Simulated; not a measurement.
# HfSeS: the cost of one run

Computed with an electronic-structure code (DFT PBE+D3(BJ), scalar-relativistic, plane waves, PAW, unless a step's input says otherwise).

18 further runs of the same task are left out: 18 set aside as unsound or not needed.

### 1 The starting structure

Symmetry: P3m1, No. 156, trigonal system. The conventional cell has a = 3.492 Å, b = 3.492 Å, c = 32.000 Å, α = 90.00°, β = 90.00°, γ = 120.00°. Around Hf (site symmetry 3m) lie 3 S at 2.42 Å and 3 Se at 2.55 Å. S (site symmetry 3m) has 3 Hf at 2.42 Å as nearest neighbours. Se (site symmetry 3m) is surrounded by 3 Hf at 2.55 Å.

As a file:

```
Hf S Se
1.0
     3.49200    0.00000    0.00000
    -1.74600    3.02416    0.00000
     0.00000    0.00000   32.00000
Hf S Se
1 1 1
Direct
  0.00000 0.00000 0.50227
  0.33333 0.66667 0.54416
  0.66667 0.33333 0.45341
```

This is the geometry of the first run shown, built on a cell relaxed beforehand with the same method.

### 2 The scan

Atoms count from 1 in the order of the input.

The lattice constant and the thickness of a sheet are varied, nothing relaxed.

First coordinate, lattice constant a of the sheet (both vectors scaled alike): 7 values from 3.492 to 3.859 Å. Second coordinate, thickness: height of S2 above Se3, all heights scaled alike: 7 values from 2.839 to 3.233 Å.

Nothing else is relaxed. Points are written as (first, second).

### 3 Grid point (3.492 Å, 2.904 Å)

Along c the cell is not periodic, so the sheet has no images above or below.

File input.yaml:

```yaml
crystal:
  lattice:
    - [3.492, 0.0, 0.0]
    - [-1.746, 3.02416071, 0.0]
    - [0.0, 0.0, 32.0]
  atoms:
    - { symbol: Hf, position: [0.0, 0.0, 0.5022738977] }
    - { symbol: S, position: [0.3333333333, 0.6666666667, 0.5441588176] }
    - { symbol: Se, position: [0.6666666667, 0.3333333333, 0.4534088176] }
  periodic: [true, true, false]
basis:
  ecutwfc: 420
kpoints:
  mp_grid: { grid: [9, 9, 1] }
hamiltonian:
  xc: pbe
  dispersion: d3bj
scf:
  occupations: { method: gaussian, width: 0.02 }
output:
  forces: true
  stress: true
  eigenvalues: true
```

Command:

```sh
> dft run input.yaml --threads 1 --pin off --max-ram 3072MiB --backend cpu --events-out ev --progress --plain --runs-dir out
```

Q: Estimate wall time and peak memory on 1 thread of Arm Neoverse V1, shared host.

About 14 s, with a peak of 0.5 GiB.
